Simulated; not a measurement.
Computed with DFT PBE, scalar-relativistic, plane waves, PAW. All cells share a 420 eV cutoff and Γ-centred k meshes spaced at most about 0.3 Å⁻¹ (about 0.25 or finer for metals, 2π included). Spin is collinear in cells that carry moments; the others ran without spin or lost their moments.

Each guess is relaxed in cell and atoms at zero pressure, on a coarse mesh first where it starts far from rest and then on a converged one. The steps can't lower the symmetry of the start, but it can rise. Energies are static (0 K, no zero-point motion).

Two unrelaxed guesses for ScSb3S:

A.

Space group Pm-3m (No. 221). a = 5.463 Å, b = 5.463 Å, c = 5.463 Å, α = 90.00°, β = 90.00°, γ = 90.00°
```tsv
atom	site	symmetry	x	y	z
Sc	1b	m-3m	0.5000	0.5000	0.5000
Sb	3c	4/mm.m	0.0000	0.5000	0.5000
S	1a	m-3m	0.0000	0.0000	0.0000
```

B.

Space group P4/mmm (No. 123). a = 6.260 Å, b = 6.260 Å, c = 7.720 Å, α = 90.00°, β = 90.00°, γ = 90.00°
```
atom  site  symmetry       x       y       z
  Sc    1d     4/mmm  0.5000  0.5000  0.5000
  Sc    1c     4/mmm  0.5000  0.5000  0.0000
  Sb    2e      mmm. 0.0000  0.5000  0.5000
  Sb    4k      m.2m  0.2808  0.2808  0.5000
   S    2h       4mm  0.5000  0.5000  0.7969
```

Question: Where do they end, and which end is lower?

Answer: B ends lower, by 0.31 eV/atom. A: Pm-3m at 32.6 Å³/atom → Pm-3m (antiperovskite type) at 31.9 Å³/atom; B: P4/mmm at 30.2 Å³/atom → P4/mmm at 61.5 Å³/atom. Counting S or Sb atoms around Sc (for each partner element, those within 1.25 times its shortest distance or 1.15 times the sum of covalent radii, where it is the nearest in units of that sum or under 1.3; a plus sign parts groups by distance over the sum of covalent radii; a slash parts the counts of unlike sites), the end of A has Sc 6 and the end of B has Sc 2/2+4+4. The end of B holds Sb–Sb nets (shortest 2.90 Å); in the end of A the shortest Sb–Sb distance is 3.83 Å. End of A. Conventional cell: a = 5.423 Å. Sc has 6 Sb at 2.71 Å; Sb is surrounded by 2 Sc at 2.71 Å, 4 S at 3.83 Å and 8 Sb at 3.83 Å; S is surrounded by 12 Sb at 3.83 Å (long against covalent radii, as for large ions). End of B. Conventional cell: a = 8.050 Å, c = 9.492 Å. Around Sc on its first site lie 2 S at 2.45 Å, 4 Sb at 3.40 Å and 4 Sb at 4.03 Å; around Sb on a site of symmetry mmm lie 4 Sb at 2.90 Å; S is surrounded by 1 Sc at 2.29 Å and 1 Sc at 2.45 Å; 2 more sites not described.

Ends held by symmetry can be saddle points. Neither end is the lowest form computed: that has space group P6/mmm (No. 191) and lies 0.34 eV/atom below the better end. Even the lowest of the cells shown lies +0.17 eV/atom against the elements. Spin–orbit coupling, which can matter for Sb, is left out. Another magnetic order may lie lower. Some types were kept out of the candidates beforehand, so the set may lack a known form.
